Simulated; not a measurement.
**Charge transition levels of Mn started on a Si site in α-quartz SiO2**

Supercell of 72 atoms (a = 9.902 Å, b = 9.902 Å, c = 10.886 Å, α = 90.00°, β = 90.00°, γ = 120.00°), the single k point (¼, ¼, ¼) without its symmetry partners, the program with PAW and plane waves, without spin–orbit coupling. Each charge state was relaxed with PBEsol; other functionals are single points on PBEsol atoms; where several starts ran, each row takes the lowest. The valence top and gap of the host come from its small cell on a dense mesh, with the band extrema sought between the mesh points, lined up by the mean potential. Energies hold the monopole and alignment terms (assumed dielectric constant 4.5) and put the Fermi level at the host's valence top.

PBEsol (host gap 5.72 eV):

```
charge  energy less that of q = +3 (eV)         moment (μB)  nearest atoms to the placed atom or the middle of the vacant sites (Å)
    +3                            0.000  0.0 (absolute 1.9)                                          O 1.64, O 1.64, O 1.65, O 1.65
    +2                           -1.752                 1.0                                          O 1.65, O 1.65, O 1.66, O 1.66
    −1                            3.660         0 (no spin)                                          O 1.80, O 1.80, O 1.80, O 1.80
```

Task: Where do the PBEsol transition levels lie? A level (q/q′) is [E(q′) − E(q)]/(q − q′).

Result: Among the charges computed, from the valence top: (+3/+2) at -1.75 eV, below the gap; (+2/−1) at 1.80 eV, across charges that are missing here (it is a level only if those are never the lowest).

Task: With a host gap of 7.67 eV, estimate where HSE06 puts the levels of the charges +2, −1.

Result: Among the charges computed, from the valence top: (+2/−1) at 1.95 eV, across charges that are missing here (it is a level only if those are never the lowest).

HSE06 (host gap 7.67 eV):

```csv
charge,energy less that of q = +2 (eV),moment (μB),nearest atoms to the placed atom or the middle of the vacant sites (Å)
+2,0.000,1.0,"O 1.65, O 1.65, O 1.66, O 1.66"
−1,5.860,0 (no spin),"O 1.80, O 1.80, O 1.80, O 1.80"
```

A level within a few tenths of an eV of an edge may be shallow, or near the edge only because that functional's gap is too small. A cell of this size at one k point can't place a shallow carrier.

The alignment term reaches 0.54 eV here, and the levels are uncertain by a good part of that.

A level outside the gap means that one of its two charge states isn't stable for a Fermi level in the gap, in this cell.

The +3 state is probably not closed-shell Mn(VII). Its zero net but sizeable absolute moment suggests a d¹ Mn(VI) centre coupled antiparallel to a hole on oxygen. This fits the almost unchanged Mn–O distances on going to +2 and a (+3/+2) level below the valence top, since the electron removed then comes largely from O 2p states rather than Mn 3d.

From +2 to −1 the bonds lengthen from about 1.65 to 1.80 Å, as expected when the formal oxidation state falls to Mn(III) and the 3d shell fills. That d⁴ ion is normally high-spin in a tetrahedral oxide field, whereas here its spin pairing is imposed. The missing exchange energy probably places −1 too high, and with it the (+2/−1) values of 1.80 and 1.95 eV; high-spin occupation of the antibonding t₂ orbitals would probably also lengthen the bonds further. The closeness of the two functionals is no check on this, because both share the constraint.

Wall times, where recorded: PBEsol single point (5 runs, 2 to 72 atoms), 2.1 to 27 s each on 2 to 8 threads, plus one NVIDIA GB300 GPU for 2 of the runs; PBEsol relaxation (3 runs, 72 atoms), 4.9 to 32 s each on one NVIDIA GB200 or GB300 GPU, with 8 threads; HSE06 single point (7 runs, 2 to 72 atoms), 3.9 s to 23 min each on 2 to 8 threads, plus one NVIDIA GB200 or GB300 GPU for 3 of the runs. They ran on 2 to 8 threads of Arm Neoverse V2 (where recorded), plus one NVIDIA GB200 or GB300 GPU for 8 of the runs. Each time covers all that its run computed. Some machines were shared with other jobs. The program was a development build.
